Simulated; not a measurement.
# LaCo2B2 (ThCr2Si2 type): zero-pressure volume and bulk modulus with rPW86-PBE + rVV10

An exercise on one series of results from a longer session: the logs are not shown, and one member is left open.

Method: DFT rPW86-PBE + rVV10, scalar-relativistic, plane waves, PAW.

1 further run of the same task is left out (set aside as unsound or not needed).

### Starting point

Symmetry: I4/mmm, No. 139, tetragonal system. Conventional cell: a = 3.601 Å, b = 3.601 Å, c = 10.325 Å, α = 90.00°, β = 90.00°, γ = 90.00°. Around La (site symmetry 4/mmm) lie 10 B at 3.08 to 3.43 Å and 8 Co at 3.15 Å. Co (site symmetry -4m2) has 4 B at 1.99 Å as nearest neighbours. B (site symmetry 4mm) is surrounded by 4 Co at 1.99 Å.

As a file:

```cif
data_structure
_symmetry_space_group_name_H-M 'P 1'
_symmetry_Int_Tables_number 1
_cell_length_a 5.7563
_cell_length_b 5.7563
_cell_length_c 5.7563
_cell_angle_alpha 143.549
_cell_angle_beta 143.549
_cell_angle_gamma 52.502
_cell_volume 66.93
loop_
_atom_site_label
_atom_site_type_symbol
_atom_site_fract_x
_atom_site_fract_y
_atom_site_fract_z
_atom_site_occupancy
La1 La 0.00000 0.00000 0.00000 1
Co1 Co 0.75000 0.25000 0.50000 1
Co2 Co 0.25000 0.75000 0.50000 1
B1 B 0.33241 0.33241 0.00000 1
B2 B 0.66759 0.66759 0.00000 1
```

An earlier run on this cell at PBE gave -0.99 GPa at 13.386 Å³/atom (8×8×8 mesh), no gap, no moment left.

The first run:

File input.yaml:

```yaml
crystal:
  lattice:
    - [-1.8003168707, 1.8003168707, 5.1626497742]
    - [1.8003168707, -1.8003168707, 5.1626497742]
    - [1.8003168707, 1.8003168707, -5.1626497742]
  atoms:
    - { symbol: La, position: [0.0, 0.0, 0.0] }
    - { symbol: Co, position: [0.75, 0.25, 0.5], spin: 0.05 }
    - { symbol: Co, position: [0.25, 0.75, 0.5], spin: -0.05 }
    - { symbol: B, position: [0.3324133283, 0.3324133283, 0.0] }
    - { symbol: B, position: [0.6675866717, 0.6675866717, 0.0] }
basis:
  ecutwfc: 420
  ecutrho_ratio: 4
kpoints:
  mp_grid: { grid: [8, 8, 8] }
hamiltonian:
  xc: { exchange: rpw86, correlation: pbe }
  dispersion: rvv10
scf:
  occupations: { method: gaussian, width: 0.05 }
output:
  forces: true
  stress: true
  eigenvalues: true
  populations: true
magnetization:
  spin_polarized: true
relax:
  f_tol: 0.02
  max_steps: 40
  cell: { stress_tol: 0.2, fix: [volume] }
checkpoint:
  read: start.run
  write: ck
  compress: false
  write_wavefunctions: false
  write_every: 100000
```

start.run holds the state of a PBE run on this cell.

Run with:

```bash
$ dft run input.yaml --threads 8 --pin off --max-ram 12288MiB --backend cpu --events-out ev --progress --plain --runs-dir out
```

Steps of the session up to this table: At the given cell; Stepping to 13.472 Å³/atom; Volume × 0.98 of the new zero; Volume × 1.02 of the new zero; Volume × 0.96 of the new zero; Volume × 1.04 of the new zero.

One table of the session follows, with a row left open; its other results are not shown here.

It belongs to the step «Energy and pressure against volume». 

| volume (Å³/atom) | energy (meV/atom) | pressure (GPa) |
| --- | --- | --- |
| 12.933 | 9.89 | 6.01 |
| 13.203 | ? | ? |
| 13.472 | 0.00 | 0.09 |
| 13.742 | 2.00 | -2.42 |
| 14.011 | 8.03 | -4.69 |

**Question.** Estimate the row for volume (Å³/atom) = 13.203.

Worked estimate for «energy (meV/atom)». A straight line through the neighbours (12.933, 9.89) and (13.472, 0.00) gives 9.89 + (0.00 − 9.89) × (13.203 − 12.933) / (13.472 − 12.933) = 4.94; a parabola fitted to 3 rows on both sides gives 2.62.

The run gave: energy (meV/atom): 2.46; pressure (GPa): 2.90. In «energy (meV/atom)» the line misses by +2.48 and the parabola by +0.16.

Caveats from the session: Warnings in the runs' records: seeded moment not kept.

Timing: 7 of the runs behind this (inputs of 5 atoms) took 14 to 32 s of wall time each (median 17 s), on 8 threads of Arm Neoverse V2. Of these: PBE fixed-volume relaxation, 32 s. The hosts were shared, and the program was a development build.
